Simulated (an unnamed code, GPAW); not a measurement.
## A script for TiSe2 (PBE in single-zeta orbitals)

These are simulated results from GPAW 26.7.0, not measurements. The cell was built from a prototype and was relaxed with r2SCAN in plane waves (unnamed code). It may be hypothetical. It is a single sheet, repeated along a and b, with vacuum along c. All runs are without spin polarisation.

In-plane lattice: a = 3.556 Å, b = 3.556 Å, γ = 120.0°; thickness between the outer nuclei 3.04 Å. Around Ti lie 6 Se at 2.55 Å; around Se lie 3 Ti at 2.55 Å.

The basis is minimal: single zeta, one radial function for each shell that the log's basis lists. It describes the filled bands fairly and the empty ones poorly.

Input script:

```python
import json
from ase import Atoms
from gpaw import GPAW, PW, FermiDirac

atoms = Atoms(['Ti', 'Se', 'Se'],
              cell=[[3.55649844, 0.0, 0.0], [-1.77824922, 3.08001799, 0.0], [0.0, 0.0, 30.49028499]],
              scaled_positions=[[0.0, 0.0, 0.295175988], [0.333333333, 0.666666667, 0.345012533], [0.666666667, 0.333333333, 0.245339443]],
              pbc=True)
calc = GPAW(mode='lcao', basis='sz(dzp)', h=0.2, xc='PBE', kpts={'size': (6, 6, 1), 'gamma': True},
            occupations=FermiDirac(0.02), maxiter=100, legacy_gpaw=True, txt='gpaw.txt')
atoms.calc = calc
res = {'energy': atoms.get_potential_energy(force_consistent=True)}
res['electrons'] = calc.get_number_of_electrons()
res['k'] = calc.get_ibz_k_points().tolist()
res['levels'] = [calc.get_eigenvalues(kpt=i).tolist() for i in range(len(res['k']))]
points = [[0.0, 0.0, 0.0], [0.5, 0.0, 0.0], [0.333333, 0.333333, 0.0]]
bands = calc.fixed_density(kpts=points, symmetry='off', txt='bands.txt')
res['points'] = [bands.get_eigenvalues(kpt=i).tolist() for i in range(len(points))]
json.dump(res, open('results.json', 'w'))
print('free energy (eV):', round(res['energy'], 5))
```

Command: `python run.py`.

The log gpaw.txt, trimmed of paths, versions and times, then the last line on the terminal. An iter line gives the energy in eV and the logarithms of the changes of orbitals (plane waves alone) and density (c: converged):

```
___ ___ ___ _ _ _
 |   |   |_  | | | |

 | | | | | . | | | |

 |__ |  _|___|_____|  26.7.0
 |___|_|

Input parameters:
  basis: sz(dzp)
  h: 0.2
  kpts: {gamma: True,
         size: (6, 6, 1)}
  maxiter: 100
  mode: lcao
  occupations: {fixmagmom: False,
                name: fermi-dirac,
                width: 0.02}
  xc: PBE

System changes: positions, numbers, cell, pbc, initial_charges, initial_magmoms

Initialize ...

species:
  Ti:
    name:    Titanium
    Z:       22.0
    valence: 12
    core:    10
    charge:  0.0  # [|e|]
    compensation charges:
      type: gauss
      rc: 0.38  # [Å]
      lmax: 2
    cutoffs:
      filter: 2.23  # [Å]
      core: 1.02  # [Å]
    projectors
    | kind |    occ | energy [eV] | rcut [Å] |

    |------|--------|-------------|----------|

    |   3s |  2.000 |     -62.623 |    1.270 |

    |   4s |  2.000 |      -4.466 |    1.270 |

    |   3p |  6.000 |     -38.862 |    1.058 |

    |   4p |  0.000 |      -1.466 |    1.058 |

    |   3d |  2.000 |      -4.258 |    1.058 |

    |    d |        |      22.953 |    1.058 |

    LCAO basis set for Ti:
      Name: sz(dzp)
      Number of radial functions: 5
      Number of spherical harmonics: 13
        l=0, rc=3.4375 Bohr: 3s-sz confined orbital
        l=0, rc=9.9062 Bohr: 4s-sz confined orbital
        l=1, rc=3.8906 Bohr: 3p-sz confined orbital
        l=1, rc=13.1094 Bohr: 4p-sz confined orbital
        l=2, rc=6.6250 Bohr: 3d-sz confined orbital
      Number of RI-basis functions 0

  Se:
    name:    Selenium
    Z:       34.0
    valence: 6
    core:    28
    charge:  0.0  # [|e|]
    compensation charges:
      type: gauss
      rc: 0.27  # [Å]
      lmax: 2
    cutoffs:
      filter: 1.77  # [Å]
      core: 2.67  # [Å]
    projectors
    | kind |    occ | energy [eV] | rcut [Å] |

    |------|--------|-------------|----------|

    |   4s |  2.000 |     -17.277 |    0.847 |

    |   4p |  4.000 |      -6.512 |    1.005 |

    |    s |        |       9.935 |    0.847 |

    |    p |        |      20.699 |    1.005 |

    |    d |        |       0.000 |    0.847 |

    LCAO basis set for Se:
      Name: sz(dzp)
      Number of radial functions: 2
      Number of spherical harmonics: 4
        l=0, rc=5.7344 Bohr: 4s-sz confined orbital
        l=1, rc=7.2656 Bohr: 4p-sz confined orbital
      Number of RI-basis functions 0

Reference energy: -155431.078543  # eV

Spin-paired calculation

Convergence criteria:
 Maximum [total energy] change in last 3 cyles: 0.0005 eV / valence electron
 Maximum integral of absolute [dens]ity change: 0.0001 electrons / valence electron
 Maximum integral of absolute [eigenst]ate change: 4e-08 eV^2 / valence electron
 Maximum number of scf [iter]ations: 100
 (Square brackets indicate name in SCF output, whereas a 'c' in
 the SCF output indicates the quantity has converged.)

Symmetries present (total): 2

  ( 1  0  0)  (-1  0  0)
  ( 0  1  0)  ( 1  1  0)
  ( 0  0  1)  ( 0  0  1)

36 k-points: 6 x 6 x 1 Monkhorst-Pack grid + [1/12,1/12,0.000000]
13 k-points in the irreducible part of the Brillouin zone
       k-points in crystal coordinates                weights
   0:     0.00000000    0.00000000    0.00000000          1/36
   1:     0.00000000    0.16666667    0.00000000          2/36
   2:     0.00000000    0.33333333    0.00000000          2/36
   3:     0.00000000    0.50000000    0.00000000          1/36
   4:     0.16666667    0.00000000    0.00000000          4/36
   5:     0.16666667    0.16666667    0.00000000          4/36
   6:     0.16666667    0.50000000    0.00000000          4/36
   7:     0.33333333   -0.16666667    0.00000000          2/36
   8:     0.33333333    0.00000000    0.00000000          4/36
   9:     0.33333333    0.33333333    0.00000000          2/36
          ...
  12:     0.50000000    0.50000000    0.00000000          2/36

Wave functions: LCAO
  Diagonalizer: Serial LAPACK
  Atomic Correction: dense with blas
  Data-type: complex

Occupation numbers: Fermi-Dirac:
  width: 0.0200  # eV

Eigensolver
   LCAO using direct dense diagonalizer

Densities:
  Coarse grid: 16*16*152 grid
  Fine grid: 32*32*304 grid
  Total Charge: 0.000000

Density mixing:
  Method: separate
  Backend: msr1
  Linear mixing parameter: 0.05
  old densities: 10
  Width of damping distribution: 1.1
  Damping of long wavelength oscillations: 20

Hamiltonian:
  XC and Coulomb potentials evaluated on a 32*32*304 grid
  Using the PBE Exchange-Correlation functional
  Interpolation: tri-quintic (5. degree polynomial)
  Poisson solver: FastPoissonSolver using
    Stencil: 8*3+1=25 point O(h^6) finite-difference Laplacian
    FFT axes: [np.int64(0), np.int64(1), np.int64(2)]
    FST axes: []

XC parameters: PBE with 2 nearest neighbor stencil

Total number of cores used: 1

Number of atoms: 3
Number of atomic orbitals: 21
Number of bands in calculation: 19
Number of valence electrons: 24
Bands to converge: occupied
Positions:
   0 Ti     0.000000    0.000000    9.000000    ( 0.0000,  0.0000,  0.0000)
   1 Se    -0.000000    2.053345   10.519530    ( 0.0000,  0.0000,  0.0000)
   2 Se     1.778249    1.026673    7.480470    ( 0.0000,  0.0000,  0.0000)

Unit cell:
           periodic     x           y           z      points  spacing
  1. axis:    yes    3.556498    0.000000    0.000000    16     0.1925
  2. axis:    yes   -1.778249    3.080018    0.000000    16     0.1925
  3. axis:    yes    0.000000    0.000000   30.490285   152     0.2006

  Lengths:   3.556498   3.556498  30.490285
  Angles:   90.000000  90.000000 120.000000

Effective grid spacing dv^(1/3) = 0.2047

iter:   1   -15.665976        c
iter:   2   -15.377496        c -1.24
iter:   3   -15.204816        c -1.33
iter:   4   -15.758489        c -1.60
iter:   5   -15.179379        c -1.52
iter:   6   -15.174668        c -2.12
iter:   7   -15.174823c       c -2.92
iter:   8   -15.174701c       c -2.77
iter:   9   -15.174636c       c -3.32
iter:  10   -15.174635c       c -3.81
iter:  11   -15.174625c       c -3.91
iter:  12   -15.174623c       c -4.43c

Converged after 12 iterations.

Energy contributions relative to reference atoms: (reference = -155431.078543)

Kinetic:        +34.268337
Potential:      -33.149177
External:        +0.000000
XC:             -16.576279
Entropy (-ST):   -0.002671
Local:           +0.283831
SIC:             +0.000000
--------------------------
Free energy:    -15.175959
Extrapolated:   -15.174623

Showing only first 2 kpts
 Kpt  Band  Eigenvalues  Occupancy
  0    10     -3.37647    0.03671
  0    11     -3.37504    0.03423
  0    12     -3.31661    0.00187
  0    13     -3.31577    0.00180

  1    10     -4.42378    2.00000
  1    11     -4.35924    2.00000
  1    12     -3.14586    0.00000
  1    13     -2.50118    0.00000

Fermi level: -3.45605

No gap
No difference between direct/indirect transitions

free energy (eV): -15.17596
```

The gap in the log is over the mesh alone; results.json adds the listed points. PBE in single-zeta orbitals gives no gap (an overlap of 0.09 eV at the points read). On the same cell, plane-wave PBE (unnamed code, 12×12×1 k points and the special points) gives no gap (an overlap of 0.40 eV at the points read) and r2SCAN no gap (an overlap of 0.18 eV at the points read); on shared hosts these took about 25 and 72 core-seconds on the 3-atom cell.

Spin-orbit coupling is left out.
